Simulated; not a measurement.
**GdTl3 (AuCu3 type): how the settings move a single-point run**

Question: which choices in the input matter for GdTl3 (AuCu3 type)?

Method: reference: DFT PBEsol+U, scalar-relativistic, plane waves, PAW.

2 further runs of the same task are left out: 1 that didn't finish, 1 set aside as unsound or not needed.

### Step 1. The starting structure

It takes space group Pm-3m (No. 221, cubic). Conventional cell: a = 4.690 Å, b = 4.690 Å, c = 4.690 Å, α = 90.00°, β = 90.00°, γ = 90.00°. Around Gd (site symmetry m-3m) lie 12 Tl at 3.32 Å. Tl (site symmetry 4/mmm) has 4 Gd at 3.32 Å and 8 Tl at 3.32 Å as nearest neighbours.

As a file:

```
CELL_PARAMETERS angstrom
4.69000 0.00000 0.00000
0.00000 4.69000 0.00000
0.00000 0.00000 4.69000
ATOMIC_POSITIONS crystal
Gd 0.00000 0.00000 0.00000
Tl 0.00000 0.50000 0.50000
Tl 0.50000 0.50000 0.00000
Tl 0.50000 0.00000 0.50000
```

### Step 2. Baseline

Input file input.yaml:

```yaml
crystal:
  lattice:
    - [4.6899983482, 0.0, 0.0]
    - [0.0, 4.6899983482, 0.0]
    - [0.0, 0.0, 4.6899983482]
  atoms:
    - { symbol: Gd, position: [0.0, 0.0, 0.0], spin: 7.0 }
    - { symbol: Tl, position: [0.0, 0.5, 0.5] }
    - { symbol: Tl, position: [0.5, 0.5, 0.0] }
    - { symbol: Tl, position: [0.5, 0.0, 0.5] }
basis:
  ecutwfc: 420
  ecutrho_ratio: 4
kpoints:
  mp_grid: { grid: [6, 6, 6] }
hamiltonian:
  xc: pbesol
  hubbard: { sites: [{ species: Gd, l: f, u_eff: 6.0 }] }
scf:
  occupations: { method: gaussian, width: 0.05 }
  lower_state_search: "off"
output:
  forces: true
  stress: true
  eigenvalues: true
  populations: true
  hubbard: { sites: [{ species: Gd, l: f }] }
magnetization:
  spin_polarized: true
checkpoint:
  read: start.run
  write: ck
  compress: false
  write_wavefunctions: false
  write_every: 100000
```

The run is started by

```
dft run input.yaml --threads 4 --pin off --max-ram 9216MiB --backend cpu --events-out ev --progress --plain --runs-dir out
```

The main lines of its log:

```text
[...]
Basis set: ecut = 420 eV, 2007 PW (Γ), exchange–correlation on 64×64×64 points (8 copies of the dense FFT grid, shifted against one another)
[...]
Magnetic group: BNS 221.92 (UNI 1594), of the structure as read, at distance tolerance 4.7e-5 Å
k-points: 20 of 216
[...]
SCF iter   1: F=—  HF=-43116.220371 eV  |F-HF|=—  |Δ(HF+E_count)|=         —  Δρ=3.10e-3 (↑2.82e-3 ↓3.10e-3)  dr2=5.57e-2  dr2_m=5.44e-3  M=7.305 μB ∫|m|=7.425 μB  β_m=0.30  ethr=9.71e-5  ⟨swp⟩=1.6  Hψ=7843  notcnv=0
preconditioner: auto → Resta (q_TF=auto, 2.471 Å⁻¹)  ε∞=5.2  [insulator: Δε(μ)=0.064 eV  Ē_g=13.303 eV  σ=0.050 eV  W_gap=0.63  n_scr=26 (ndim 8)  ℏωp=27.1 eV  f_vac=0.000  D(μ)=1.22/eV (n_scr^D=6)  ε∞_Penn≈5.2]
[...]
SCF iter   2: F=—  HF=-43116.219074 eV  |F-HF|=—  |Δ(HF+E_count)|=   1.30e-3  Δρ=2.27e-3 (↑2.00e-3 ↓2.27e-3)  dr2=2.83e-2  dr2_m=2.82e-3  M=7.301 μB ∫|m|=7.415 μB  β_m=0.65  ethr=9.71e-5  ⟨swp⟩=1.6  Hψ=1730  notcnv=0
[...]
SCF iter   6: F=—  HF=-43116.219447 eV  |F-HF|=—  |Δ(HF+E_count)|=   3.18e-6  Δρ=1.54e-5 (↑1.54e-5 ↓1.41e-5)  dr2=6.11e-7  dr2_m=9.82e-8  M=7.232 μB ∫|m|=7.361 μB  β_m=0.89  ethr=1.81e-8  ⟨swp⟩=2.4  Hψ=2406  notcnv=0
SCF iter   7: F=-43116.219447 eV  HF=-43116.219447 eV  |F-HF|=1.11e-8  |Δ(HF+E_count)|=   2.41e-7  Δρ=2.92e-6 (↑2.47e-6 ↓2.92e-6)  dr2=1.32e-8  dr2_m=3.64e-9  M=7.233 μB ∫|m|=7.361 μB  ethr=1.75e-10  ⟨swp⟩=6.5  Hψ=7080  notcnv=0
[...]
SCF converged after 7 iterations
Magnetization: 7.2327 μB (32.1163 up, 24.8837 down)
[...]
Free energy (F): -43116.219447 eV
[...]
E sigma→0 (E₀):  -43116.218132 eV
[...]
Fermi energy:    12.861887 eV
[...]
  P = ⅓ Tr σ = 0.1894 GPa (1.894 kbar)
[...]
```

Run time: 5.7 s. Hardware: 4 threads of Arm Neoverse N1, shared host; peak memory 0.55 GiB.

### Step 3. Variant: hubbard.sites [{species: Gd, l: f, u_eff: 2.0}], hubbard.double_counting fll, occupations.method fermi_dirac, occupations.width 0.1, lower_state_search left out

Input file input.yaml:

```yaml
crystal:
  lattice:
    - [4.6899983482, 0.0, 0.0]
    - [0.0, 4.6899983482, 0.0]
    - [0.0, 0.0, 4.6899983482]
  atoms:
    - { symbol: Gd, position: [0.0, 0.0, 0.0], spin: 7.0 }
    - { symbol: Tl, position: [0.0, 0.5, 0.5] }
    - { symbol: Tl, position: [0.5, 0.5, 0.0] }
    - { symbol: Tl, position: [0.5, 0.0, 0.5] }
basis:
  ecutwfc: 420
  ecutrho_ratio: 4
kpoints:
  mp_grid: { grid: [6, 6, 6] }
hamiltonian:
  xc: pbesol
  hubbard: { sites: [{ species: Gd, l: f, u_eff: 2.0 }], double_counting: fll }
scf:
  occupations: { method: fermi_dirac, width: 0.1 }
output:
  forces: true
  stress: true
magnetization:
  spin_polarized: true
```

The run is started by

```
dft run input.yaml --threads 4 --pin off --max-ram 9216MiB --backend cpu --events-out ev --progress --plain --runs-dir out
```

The program printed (excerpt; [...] marks lines left out):

```text
Warning: RAYON_NUM_THREADS=4 ignored (pool sized by the plan → 4); use --threads N
Gd: projections on atomic orbitals take those of the free atom [Kr 4d10] 4f7 5s2 5p6 5d1 6s2, of charge +0.00 (hamiltonian.pseudopotentials.projection_atoms); the dataset's partial waves leave at most 2.5e-4 of an orbital's norm unspanned inside its sphere
Tl: projections on atomic orbitals take those of the free atom [Xe 4f14] 5d10 6s2 6p1, of charge +0.00 (hamiltonian.pseudopotentials.projection_atoms); the dataset's partial waves leave at most 3.0e-5 of an orbital's norm unspanned inside its sphere
[...]
Pseudopotentials: kind: paw
Pseudopotential: Gd, paw, valence charge 18, recommended cutoff 420 eV (normal), Gd.paw
Pseudopotential: Tl, paw, valence charge 13, recommended cutoff 420 eV (normal), Tl.paw
Functional definition: PBEsol
[...]
Crystal: 4 atoms, lattice volume = 103.162 Å³
Basis set: ecut = 420 eV, 2007 PW (Γ), exchange–correlation on 64×64×64 points (8 copies of the dense FFT grid, shifted against one another)
Bands: 39, of which v1, the nominal top of the filled ones, is band 29 counted from 1 (28 counted from 0)
Symmetry: 48 space group operations
Space group: Pm-3m (ITA 221), of the structure as read, at distance tolerance 4.7e-5 Å
Magnetic group: BNS 221.92 (UNI 1594), of the structure as read, at distance tolerance 4.7e-5 Å
k-points: 20 of 216
[...]
Starting moments: Σ|m| = 7 μB on 1 of 4 sites
[...]
SCF iter   1: F=—  HF=-43116.308077 eV  |F-HF|=—  |Δ(HF+E_count)|=         —  Δρ=2.22e-2 (↑1.35e-2 ↓2.22e-2)  dr2=1.09e0  dr2_m=1.28e-1  M=7.007 μB ∫|m|=7.071 μB  β_m=0.30  ethr=1.91e-3  ⟨swp⟩=1.0  Hψ=7835  notcnv=0
[...]
spin=Collinear: Kerker preconditioning applied to the charge; magnetization (m = ρ↑ − ρ↓) channel mixes plain (no charge-response kernel on spin).
[...]
SCF iter  11: F=-43116.311999 eV  HF=-43116.311999 eV  |F-HF|=4.37e-11  |Δ(HF+E_count)|=  5.53e-10  Δρ=2.30e-7 (↑2.30e-7 ↓2.09e-7)  dr2=1.37e-10  dr2_m=1.15e-11  M=7.156 μB ∫|m|=7.265 μB  ethr=4.91e-12  ⟨swp⟩=1.4  Hψ=4507  notcnv=0
[...]
SCF converged after 11 iterations
Magnetization: 7.1565 μB (32.0782 up, 24.9218 down)
Absolute magnetization: 7.2646 μB (∫|ρ↑−ρ↓|, with the PAW one-centre terms)
Spin contamination: 0.0377 ħ² per cell (⟨S²⟩ above its minimum at these occupations)
Per-site moments (μB) at R_I (Å): [(7.100083793602022, 1.3679859747534446), (-0.007554158695264445, 1.3679859747534446), (-0.0075541586952651936, 1.3679859747534446), (-0.00755415869526451, 1.3679859747534446)]
Free energy (F): -43116.311999 eV
[...]
E sigma→0 (E₀):  -43116.288593 eV
Entropy (-TS):   -0.046813 eV (-11.703 meV/atom)
Fermi energy:    12.893928 eV
[...]
--- Forces (eV/Å), atoms counted from 1 ---
  atom   1  Gd    -0.00000000     0.00000000     0.00000000
  atom   2  Tl     0.00000000    -0.00000000     0.00000000
  atom   3  Tl     0.00000000    -0.00000000    -0.00000000
  atom   4  Tl     0.00000000    -0.00000000     0.00000000
[...]
--- Stress (GPa, compression-positive) ---
        0.090171       0.000000       0.000000
       -0.000000       0.090171       0.000000
       -0.000000       0.000000       0.090171
  P = ⅓ Tr σ = 0.0902 GPa (0.902 kbar)
Occupation matrices written to <dir>
```

Wall time 7.1 s (4 threads of Arm Neoverse N1, shared host); peak memory 0.57 GiB.

Changing the Hubbard U, smearing and search for lower states moves the energy by -17.6 meV/atom (σ→0 values), and the absolute moment goes from 7.36 to 7.26 μB. The U term adds an energy of its own, so the shift says nothing about which run is better.

### Step 4. Changing settings: xc_grid 3, lower_state_search left out

Changes to input.yaml since step 2:

```diff
@@ -13,2 +13,3 @@
   ecutrho_ratio: 4
+  xc_grid: 3
 kpoints:
@@ -20,3 +21,2 @@
   occupations: { method: gaussian, width: 0.05 }
-  lower_state_search: "off"
 output:
@@ -24,12 +24,3 @@
   stress: true
-  eigenvalues: true
-  populations: true
-  hubbard: { sites: [{ species: Gd, l: f }] }
 magnetization:
   spin_polarized: true
-checkpoint:
-  read: start.run
-  write: ck
-  compress: false
-  write_wavefunctions: false
-  write_every: 100000
```

The run is started by

```
dft run input.yaml --threads 4 --pin off --max-ram 9216MiB --backend cpu --events-out ev --progress --plain --runs-dir out
```

The program printed (excerpt; [...] marks lines left out):

```text
Warning: RAYON_NUM_THREADS=4 ignored (pool sized by the plan → 4); use --threads N
Gd: projections on atomic orbitals take those of the free atom [Kr 4d10] 4f7 5s2 5p6 5d1 6s2, of charge +0.00 (hamiltonian.pseudopotentials.projection_atoms); the dataset's partial waves leave at most 2.5e-4 of an orbital's norm unspanned inside its sphere
Tl: projections on atomic orbitals take those of the free atom [Xe 4f14] 5d10 6s2 6p1, of charge +0.00 (hamiltonian.pseudopotentials.projection_atoms); the dataset's partial waves leave at most 3.0e-5 of an orbital's norm unspanned inside its sphere
[...]
Pseudopotentials: kind: paw
Pseudopotential: Gd, paw, valence charge 18, recommended cutoff 420 eV (normal), Gd.paw
Pseudopotential: Tl, paw, valence charge 13, recommended cutoff 420 eV (normal), Tl.paw
Functional definition: PBEsol
[...]
Crystal: 4 atoms, lattice volume = 103.162 Å³
[...]
Magnetization: 7.2328 μB (32.1164 up, 24.8836 down)
Absolute magnetization: 7.3600 μB (∫|ρ↑−ρ↓|, with the PAW one-centre terms)
Spin contamination: 0.0190 ħ² per cell (⟨S²⟩ above its minimum at these occupations)
Per-site moments (μB) at R_I (Å): [(7.16791316800408, 1.3679859747534446), (-0.008783061015828188, 1.3679859747534446), (-0.008783061015826037, 1.3679859747534446), (-0.008783061015828104, 1.3679859747534446)]
Free energy (F): -43116.219447 eV
[...]
E sigma→0 (E₀):  -43116.218132 eV
Entropy (-TS):   -0.002630 eV (-0.658 meV/atom)
Fermi energy:    12.861917 eV
[...]
--- Forces (eV/Å), atoms counted from 1 ---
  atom   1  Gd    -0.00000000     0.00000000     0.00000000
  atom   2  Tl     0.00000000     0.00000000     0.00000000
  atom   3  Tl     0.00000000    -0.00000000    -0.00000000
  atom   4  Tl     0.00000000    -0.00000000     0.00000000
[...]
--- Stress (GPa, compression-positive) ---
        0.189321       0.000000       0.000000
        0.000000       0.189321       0.000000
        0.000000       0.000000       0.189321
  P = ⅓ Tr σ = 0.1893 GPa (1.893 kbar)
Occupation matrices written to <dir>
```

It took 6.8 s on 4 threads of Arm Neoverse N1, shared host; peak memory 0.59 GiB.

Changing the numerical grids and search for lower states leaves the energy as it was (0.0 meV/atom).

### Step 5. Changing settings: dispersion d4, lower_state_search left out

Changes to input.yaml since step 2:

```diff
@@ -18,5 +18,5 @@
   hubbard: { sites: [{ species: Gd, l: f, u_eff: 6.0 }] }
+  dispersion: d4
 scf:
   occupations: { method: gaussian, width: 0.05 }
-  lower_state_search: "off"
 output:
@@ -24,12 +24,7 @@
   stress: true
-  eigenvalues: true
-  populations: true
-  hubbard: { sites: [{ species: Gd, l: f }] }
+  write_density: true
+  write_potential: true
+  elf: true
+  volumetric_format: npy
 magnetization:
   spin_polarized: true
-checkpoint:
-  read: start.run
-  write: ck
-  compress: false
-  write_wavefunctions: false
-  write_every: 100000
```

The run is started by

```
dft run input.yaml --threads 4 --pin off --max-ram 9216MiB --backend cpu --events-out ev --progress --plain --runs-dir out
```

The program printed (excerpt; [...] marks lines left out):

```text
Warning: RAYON_NUM_THREADS=4 ignored (pool sized by the plan → 4); use --threads N
Gd: projections on atomic orbitals take those of the free atom [Kr 4d10] 4f7 5s2 5p6 5d1 6s2, of charge +0.00 (hamiltonian.pseudopotentials.projection_atoms); the dataset's partial waves leave at most 2.5e-4 of an orbital's norm unspanned inside its sphere
Tl: projections on atomic orbitals take those of the free atom [Xe 4f14] 5d10 6s2 6p1, of charge +0.00 (hamiltonian.pseudopotentials.projection_atoms); the dataset's partial waves leave at most 3.0e-5 of an orbital's norm unspanned inside its sphere
[...]
Pseudopotentials: kind: paw
Pseudopotential: Gd, paw, valence charge 18, recommended cutoff 420 eV (normal), Gd.paw
Pseudopotential: Tl, paw, valence charge 13, recommended cutoff 420 eV (normal), Tl.paw
Functional definition: PBEsol
[...]
Crystal: 4 atoms, lattice volume = 103.162 Å³
[...]
Spin contamination: 0.0190 ħ² per cell (⟨S²⟩ above its minimum at these occupations)
Per-site moments (μB) at R_I (Å): [(7.167913149654349, 1.3679859747534446), (-0.00878306116190657, 1.3679859747534446), (-0.008783061161907841, 1.3679859747534446), (-0.008783061161905713, 1.3679859747534446)]
Free energy (F): -43117.156008 eV
[...]
E sigma→0 (E₀):  -43117.154693 eV
Entropy (-TS):   -0.002630 eV (-0.658 meV/atom)
Fermi energy:    12.861917 eV
[...]
--- Forces (eV/Å), atoms counted from 1 ---
  atom   1  Gd    -0.00000000     0.00000000     0.00000000
  atom   2  Tl     0.00000000     0.00000000     0.00000000
  atom   3  Tl     0.00000000     0.00000000     0.00000000
  atom   4  Tl     0.00000000    -0.00000000     0.00000000
[...]
--- Stress (GPa, compression-positive) ---
       -1.212074       0.000000       0.000000
        0.000000      -1.212074       0.000000
       -0.000000       0.000000      -1.212074
  P = ⅓ Tr σ = -1.2121 GPa (-12.121 kbar)
--- Band table (eV; the first three rows and the last of 40) ---
[...]
Occupation matrices written to <dir>
```

Wall time 7.9 s (4 threads of Arm Neoverse N1, shared host); peak memory 0.57 GiB.

The energy moves by -234.1 meV/atom, nearly all of it the dispersion term itself (-234.1 meV/atom); that offset belongs to the model and is no gain or loss of stability; the pressure goes from 0.2 to -1.2 GPa.

### Step 6. All runs together

```
                                                                                                                                                                run     ending                                               energy change  pressure (GPa)  gap (eV)  abs. moment (μB)  force (eV/Å)  cycles   time
                                                                                                                                                          reference  converged                                                           0             0.2      0.00              7.36          0.00       -  5.7 s
1: hubbard.sites [{species: Gd, l: f, u_eff: 2.0}], hubbard.double_counting fll, occupations.method fermi_dirac, occupations.width 0.1, lower_state_search left out  converged  -17.6 meV/atom (σ→0) (U changed: no physical gain or loss)             0.1      0.00              7.26          0.00      11  7.1 s
                                                                                                                          2: xc_grid 3, lower_state_search left out  converged                                                0.0 meV/atom             0.2      0.00              7.36          0.00      10  6.8 s
                                                                                                                      3: dispersion d4, lower_state_search left out  converged            -234.1 meV/atom (offset of the dispersion model)            -1.2      0.00              7.36          0.00      10  7.9 s
```

Times don't compare one to one where runs were asked for different outputs or read a saved state (see the inputs); cycles may leave out searches for a lower state.

Residual by cycle in the longest SCF loop of each run; runs are numbered as in the table. The quantity is the density residual dr2, in eV.

```
cycle  reference    run 1    run 2    run 3
    1     0.0557     1.09     1.34     1.34
    2     0.0283    0.601     0.65     0.65
    3     5.1e-4   0.0508   0.0183   0.0183
    4     1.7e-4  0.00203  0.00215  0.00215
    5     1.0e-5   6.2e-4   5.2e-4   5.2e-4
    6     6.1e-7   1.3e-4   1.1e-4   1.1e-4
    7     1.3e-8   3.7e-5   1.0e-5   1.0e-5
    8          -   5.1e-6   2.8e-7   2.8e-7
    9          -   2.7e-7   3.1e-9   3.1e-9
   10          -   2.8e-9  3.1e-11  3.1e-11
   11          -  1.4e-10        -        -
```

What this shows: «xc_grid 3, lower_state_search left out» leaves the energy as it was. A changed U is a change of model: its shifts are not errors of convergence.
